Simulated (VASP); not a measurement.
**Cr: single point with r2SCAN**

Cr:

```
Cr
1.0
     2.46630    0.00000    0.00000
    -1.23315    2.13588    0.00000
     0.00000    0.00000    2.30683
Cr
1
Cartesian
  0.0000 0.0000 0.0000
```

The cell was built by a generator and needn't be a form met in nature.

| Quantity | Value |
| --- | --- |
| Program | VASP 6.6.1 |
| Task | single point |
| Functional | r2SCAN |
| Potentials or basis | VASP PAW PBE potentials, release 64 (Cr_pv) |
| Cutoff | 520 eV |
| k mesh | 9 × 9 × 8 |
| Occupations | gaussian, width 0.1 eV |
| Spin | no spin polarisation |

* Pressure: 0.7 GPa
* Band gap on the k mesh: none (metal or under the smearing width)

Levels at points of the mesh, in eV from the Fermi level:
| k point | band 4 | band 5 | band 6 | band 7 | band 8 | band 9 |
| --- | --- | --- | --- | --- | --- | --- |
| (0.00, 0.00, 0.00) | -8.08 | -3.59 | -0.54 | -0.54 | 2.92 | 2.92 |
| (0.00, 0.00, 0.50) | -3.54 | -0.97 | 0.05 | 0.05 | 0.92 | 0.92 |

Run time: 31 s on 1 thread of Intel(R) Xeon(R) Platinum 8259CL CPU @ 2.50GHz (Skylake/Cascade Lake), on a shared host, peak memory 0.12 GiB.

Caveat: the PAW data sets were made with another functional, which shifts forces and pressure a little; the run has no spin polarisation. Spin polarisation is off, so any magnetic state and its effect on volume and gap are missing.
